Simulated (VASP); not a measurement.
# PbS in VASP: work function with PBEsol

Aim: the work function of PbS with PBEsol.

Program: VASP 6.6.1. These are calculated values, not measurements. Logs are shortened: lines on timing, memory, paths and dates and some standing lists are left out, and cuts for length are marked.

## (1) The structure

The cell holds a slab with vacuum, 12 atoms: a = 4.175 Å, b = 4.175 Å, c = 28.759 Å, α = 90.00°, β = 90.00°, γ = 90.00°.

The cell was built by a generator and needn't be a form met in nature.

## (2) Work function, PBEsol

File INCAR:

```
SYSTEM = PbS
PREC     = Accurate       ! precision mode
ENCUT    = 520            ! plane-wave cutoff, eV
EDIFF    = 1E-7           ! SCF threshold, eV
ISMEAR   = 0              ! smearing method
SIGMA    = 0.03           ! smearing width, eV
LREAL    = .FALSE.        ! projectors in reciprocal space
LASPH    = .TRUE.         ! aspherical terms in the spheres
NELM     = 60             ! most SCF steps
ALGO     = Normal         ! electronic algorithm
ISIF     = 2              ! what is computed and relaxed
LWAVE    = .FALSE.        ! write WAVECAR
LCHARG   = .TRUE.         ! write CHGCAR
LDIPOL   = .TRUE.       
IDIPOL   = 3            
DIPOL    = 0.5 0.5 0.500
GGA      = PS             ! functional
LVHAR    = .TRUE.       
LVACPOTAV= .TRUE.       
KPAR     = 4
```

File KPOINTS:

```
Automatic mesh
0
G
  6 6 1
  0 0 0
```

File POSCAR:

```
PbS                                     
1.0
    4.1745886900      0.0000000000      0.0000000000
    0.0000000000      4.1745886900      0.0000000000
    0.0000000000      0.0000000000     28.7594000000
  Pb              S             
     6     6
Direct
     0.0000000000000000    0.0000000000000000    0.2458937826286076
     0.5000000000000000    0.5000000000000000    0.3430559397723575
     0.0000000000000000    1.0000000000000000    0.4500015116619334
     0.5000000000000000    0.5000000000000000    0.5499984883380670
     0.0000000000000000    0.0000000000000000    0.6569440602276425
     0.5000000000000000    0.5000000000000000    0.7541062173713924
     0.5000000000000000    0.5000000000000000    0.2470621315595634
     0.0000000000000000    0.0000000000000000    0.3412684078720487
     0.5000000000000000    0.5000000000000000    0.4517788256527552
     0.0000000000000000    0.0000000000000000    0.5482211743472448
     0.5000000000000000    0.5000000000000000    0.6587315921279515
     0.0000000000000000    1.0000000000000000    0.7529378684404366
```

Potentials or basis: VASP PAW PBE potentials, release 64 (Pb_d, S).

Command:

```
> cat potpaw_PBE.64/Pb_d/POTCAR potpaw_PBE.64/S/POTCAR > POTCAR
> mpirun -np 4 vasp_std > vasp.out
```

OUTCAR:

```text
SYSTEM = PbS
   PREC = Accurate
   ENCUT = 520
   EDIFF = 1E-7
   ISMEAR = 0
   LREAL = .FALSE.
   LASPH = .TRUE.
   NELM = 60
   ISIF = 2
   GGA = PS

 ion  position               nearest neighbor table
   1  0.000  0.000  0.246-   8 2.74   7 2.95   7 2.95   7 2.95   7 2.95   2 4.06   2 4.06   2 4.06
                             2 4.06
   2  0.500  0.500  0.343-   7 2.76   8 2.95   8 2.95   8 2.95   8 2.95   9 3.13   1 4.06   1 4.06
                             1 4.06   1 4.06
   3  0.000  0.000  0.450-  10 2.82   9 2.95   9 2.95   9 2.95   9 2.95   8 3.13   4 4.12   4 4.12
                             4 4.12   4 4.12
   4  0.500  0.500  0.550-   9 2.82  10 2.95  10 2.95  10 2.95  10 2.95  11 3.13   3 4.12   3 4.12
                             3 4.12   3 4.12
   5  0.000  0.000  0.657-  12 2.76  11 2.95  11 2.95  11 2.95  11 2.95  10 3.13   6 4.06   6 4.06
                             6 4.06   6 4.06
   6  0.500  0.500  0.754-  11 2.74  12 2.95  12 2.95  12 2.95  12 2.95   5 4.06   5 4.06   5 4.06
                             5 4.06
   7  0.500  0.500  0.247-   2 2.76   1 2.95   1 2.95   1 2.95   1 2.95
   8  0.000  0.000  0.341-   1 2.74   2 2.95   2 2.95   2 2.95   2 2.95   3 3.13
   9  0.500  0.500  0.452-   4 2.82   3 2.95   3 2.95   3 2.95   3 2.95   2 3.13
  10  0.000  0.000  0.548-   3 2.82   4 2.95   4 2.95   4 2.95   4 2.95   5 3.13
  11  0.500  0.500  0.659-   6 2.74   5 2.95   5 2.95   5 2.95   5 2.95   4 3.13
  12  0.000  0.000  0.753-   5 2.76   6 2.95   6 2.95   6 2.95   6 2.95

  LATTYP: Found a simple tetragonal cell.
 ALAT       =     4.1745886900
 C/A-ratio  =     6.8891577436

  Lattice vectors:

 A1 = (   4.1745886900,   0.0000000000,   0.0000000000)
 A2 = (   0.0000000000,   4.1745886900,   0.0000000000)
 A3 = (   0.0000000000,   0.0000000000,  28.7594000000)

Analysis of symmetry for initial positions (statically):
=====================================================================
 Subroutine PRICEL returns:
 Original cell was already a primitive cell.

 Routine SETGRP: Setting up the symmetry group for a
 simple tetragonal supercell.

 Subroutine GETGRP returns: Found 16 space group operations
 (whereof  8 operations were pure point group operations)
 out of a pool of 16 trial point group operations.

The static configuration has the point symmetry C_4v.
 The point group associated with its full space group is D_4h.

Analysis of symmetry for dynamics (positions and initial velocities):
=====================================================================
 Subroutine PRICEL returns:
 Original cell was already a primitive cell.

 Routine SETGRP: Setting up the symmetry group for a
 simple tetragonal supercell.

 Subroutine GETGRP returns: Found 16 space group operations
 (whereof  8 operations were pure point group operations)
 out of a pool of 16 trial point group operations.

The dynamic configuration has the point symmetry C_4v.
 The point group associated with its full space group is D_4h.

 Subroutine INISYM returns: Found 16 space group operations
 (whereof  8 operations are pure point group operations),
 and found     1 'primitive' translations

----------------------------------------------------------------------------------------

                                     Primitive cell

  volume of cell :     501.1955

  direct lattice vectors                    reciprocal lattice vectors
     4.174588690  0.000000000  0.000000000     0.239544557  0.000000000  0.000000000
     0.000000000  4.174588690  0.000000000     0.000000000  0.239544557  0.000000000
     0.000000000  0.000000000 28.759400000     0.000000000  0.000000000  0.034771240

  length of vectors
     4.174588690  4.174588690 28.759400000     0.239544557  0.239544557  0.034771240

  position of ions in fractional coordinates (direct lattice)
     0.000000000  0.000000000  0.245893783
     0.500000000  0.500000000  0.343055940
     0.000000000  0.000000000  0.450001512
     0.500000000  0.500000000  0.549998488
     0.000000000  0.000000000  0.656944060
     0.500000000  0.500000000  0.754106217
     0.500000000  0.500000000  0.247062132
     0.000000000  0.000000000  0.341268408
     0.500000000  0.500000000  0.451778826
     0.000000000  0.000000000  0.548221174
     0.500000000  0.500000000  0.658731592
     0.000000000  0.000000000  0.752937868

[... 31 lines left out ...]
     0.039924093  0.039924093  0.034771240

  Shift w.r.t. Gamma in fractional coordinates (k-lattice)
     0.000000000  0.000000000  0.000000000

 Subroutine IBZKPT returns following result:
 ===========================================

 Found     10 irreducible k-points:

 Following reciprocal coordinates:
            Coordinates               Weight
  0.000000  0.000000  0.000000      1.000000
  0.166667  0.000000  0.000000      4.000000
  0.333333  0.000000  0.000000      4.000000
  0.500000  0.000000  0.000000      2.000000
  0.166667  0.166667  0.000000      4.000000
  0.333333  0.166667  0.000000      8.000000
  0.500000  0.166667  0.000000      4.000000
  0.333333  0.333333  0.000000      4.000000
  0.500000  0.333333  0.000000      4.000000
  0.500000  0.500000  0.000000      1.000000
   k-points           NKPTS =     10   k-points in BZ     NKDIM =     10   number of bands    NBANDS=     72
   number of dos      NEDOS =    301   number of ions     NIONS =     12
   total plane-waves  NPLWV = 221184
   dimension x,y,z NGX =    32 NGY =   32 NGZ =  216
   dimension x,y,z NGXF=    64 NGYF=   64 NGZF=  432
   ions per type =               6   6
   NGX,Y,Z   is equivalent  to a cutoff of  12.74, 12.74, 12.49 a.u.
   NGXF,Y,Z  is equivalent  to a cutoff of  25.49, 25.49, 24.97 a.u.
 SYSTEM =  PbS
   PREC   = accura    normal or accurate (medium, high low for compatibility)
   ISTART =      0    job   : 0-new  1-cont  2-samecut
   ICHARG =      2    charge: 1-file 2-atom 10-const
   ISPIN  =      1    spin polarized calculation?
   LNONCOLLINEAR =      F non collinear calculations
   LSORBIT =      F    spin-orbit coupling
   LASPH  =      T    aspherical Exc in radial PAW
   ENCUT  =  520.0 eV  38.22 Ry    6.18 a.u.   7.76  7.76 53.47*2*pi/ulx,y,z
   NELM   =     60;   NELMIN=  2; NELMDL= -5     # of ELM steps
   EDIFF  = 0.1E-06   stopping-criterion for ELM
   LREAL  =      F    real-space projection
   EDIFFG = 0.1E-05   stopping-criterion for IOM
   NSW    =      0    number of steps for IOM
   IBRION =     -1    ionic relax: 0-MD 1-quasi-New 2-CG
   NFREE  =      0    steps in history (QN), initial steepest desc. (CG)
   ISIF   =      2    stress and relaxation
   ISYM   =      2    0-nonsym 1-usesym 2-fastsym
   POTIM  = 0.5000    time-step for ionic-motion
   TEBEG  =    0.0;   TEEND  =   0.0 temperature during run
   PSTRESS=    0.0 pullay stress
   NELECT =     120.0000    total number of electrons
   NUPDOWN=      -1.0000    fix difference up-down
   EMIN   =  10.00;   EMAX   =-10.00  energy-range for DOS
   EFERMI =   0.00;   METHOD = LEGACY
   ISMEAR =     0;   SIGMA  =   0.03  broadening in eV -4-tet -1-fermi 0-gaus
   EFERMI_NEDOS =   21; number of points for ismear=-14 and -15
   IALGO  =     38    algorithm
   IMIX   =      4    mixing-type and parameters
     AMIX     =   0.40;   BMIX     =  1.00
     AMIX_MAG =   1.60;   BMIX_MAG =  1.00
  volume/ion in A,a.u.               =      41.77       281.85
  Fermi-wavevector in a.u.,A,eV,Ry     =   1.016560  1.921019 14.060171  1.033393
  Thomas-Fermi vector in A             =   2.149910
   LORBIT       =      0    0 simple, 1 ext, 2 COOP (PROOUT), +10 PAW based schemes
   GGA     = PS    functional components
   LHFCALC =     F    Hartree Fock is set to
   AEXX    =    0.0000 exact exchange contribution
   IVDW    =     0    specifies the selected vdW correction
   LEPSILON=     F    determine dielectric tensor
   LRPA    =     F    only Hartree local field effects (RPA)
 non-spin polarized calculation
 Gauss-broadening in eV      SIGMA  =   0.03
  energy-cutoff  :      520.00
  volume of cell :      501.20
 maximum number of plane-waves:     13520
 NGX is ok and might be reduce to    32
   NGX = 15   NGY = 15   NGZ =107

 dipolmoment           0.000000      0.000000     -0.000000 electrons x Angstroem

 number of electron     119.9999981 magnetization

 dipolmoment           0.000000      0.000000      0.000000 electrons x Angstroem

 Free energy of the ion-electron system (eV)
  ---------------------------------------------------
  ext. energy  EPLUGINS =         0.00000000
  ---------------------------------------------------
  free energy    TOTEN  =       -56.23079244 eV

  energy without entropy =      -56.23079244  energy(sigma->0) =      -56.23079244

 E-fermi :   1.7564     XC(G=0):  -6.4943

 val. band max:        1.6028364208   @ k =   0.5000   0.0000   0.0000
 cond. band min:       2.6804164379   @ k =   0.5000   0.0000   0.0000
 fundamental gap:      1.0775800172
 Fermi energy:         1.7563819030

 k-point     1 :       0.0000    0.0000    0.0000
  band No.  band energies     occupation
      1     -14.9101      2.00000
      2     -14.8876      2.00000
      3     -14.8732      2.00000
      4     -14.7918      2.00000
      5     -14.7834      2.00000
      6     -14.7749      2.00000
[... 739 lines left out ...]
     71       6.8909      0.00000
     72       6.8916      0.00000

------------------------ aborting loop because EDIFF is reached ----------------------------------------

  FORCE on cell =-STRESS in cart. coord.  units (eV):
  Direction    XX          YY          ZZ          XY          YZ          ZX
  --------------------------------------------------------------------------------------
  -------------------------------------------------------------------------------------
  Total       -0.5991240     -0.5991240     -0.0196251      0.0000000      0.0000000      0.0000000
  in kB       -1.9152262     -1.9152262     -0.0627359      0.0000000      0.0000000      0.0000000
  external PRESSURE =      -1.2977294 kB  Pullay stress =       0.0000000 kB

 VOLUME and BASIS-vectors are now :
 -----------------------------------------------------------------------------
  energy-cutoff  :      520.00
  volume of cell :      501.20
      direct lattice vectors                 reciprocal lattice vectors
     4.174588690  0.000000000  0.000000000     0.239544557  0.000000000  0.000000000
     0.000000000  4.174588690  0.000000000     0.000000000  0.239544557  0.000000000
     0.000000000  0.000000000 28.759400000     0.000000000  0.000000000  0.034771240

 POSITION                                       TOTAL-FORCE (eV/Angst)
 -----------------------------------------------------------------------------------
      0.00000      0.00000      7.07176         0.000000     -0.000000      0.000128
      2.08729      2.08729      9.86608         0.000000      0.000000     -0.006575
      0.00000      0.00000     12.94177         0.000000     -0.000000     -0.000638
      2.08729      2.08729     15.81763         0.000000      0.000000      0.000638
      0.00000      0.00000     18.89332         0.000000     -0.000000      0.006575
      2.08729      2.08729     21.68764         0.000000      0.000000     -0.000128
      2.08729      2.08729      7.10536        -0.000000      0.000000      0.000446
      0.00000      0.00000      9.81467        -0.000000      0.000000     -0.008260
      2.08729      2.08729     12.99289         0.000000      0.000000      0.001007
      0.00000      0.00000     15.76651         0.000000     -0.000000     -0.001007
      2.08729      2.08729     18.94473         0.000000      0.000000      0.008260
      0.00000      0.00000     21.65404         0.000000      0.000000     -0.000446
 -----------------------------------------------------------------------------------
    total drift:                                0.000000     -0.000000      0.000000

  FREE ENERGIE OF THE ION-ELECTRON SYSTEM (eV)
  ---------------------------------------------------
  free  energy   TOTEN  =       -56.2307924420 eV

  energy  without entropy=      -56.2307924420  energy(sigma->0) =      -56.23079244

 vacuum level on the upper side and lower side of the slab         6.099         6.099
```

Run time: 2.5 min. Hardware: 4 MPI ranks of Intel Xeon Platinum 8559C (Emerald Rapids), shared host; peak memory 0.63 GiB.

Results:

```
Free energy                            : -56.2308 eV
Largest force                          : 0.008 eV/Å
Band gap on the k mesh                 : 1.08 eV, direct
Ionisation potential of the upper face : 4.50 eV
```

Forces on the atoms (eV/Å):
```
Pb   0.000  0.000  0.000
Pb   0.000  0.000 -0.007
Pb   0.000  0.000 -0.001
Pb   0.000  0.000  0.001
Pb   0.000  0.000  0.007
Pb   0.000  0.000  0.000
S    0.000  0.000  0.000
S    0.000  0.000 -0.008
S    0.000  0.000  0.001
S    0.000  0.000 -0.001
S    0.000  0.000  0.008
S    0.000  0.000  0.000
```

Caveat: the PAW data sets were made with another functional, which shifts forces and pressure a little; spin-orbit coupling is left out, which as a rule narrows the gap of such compounds by several tenths of an eV.
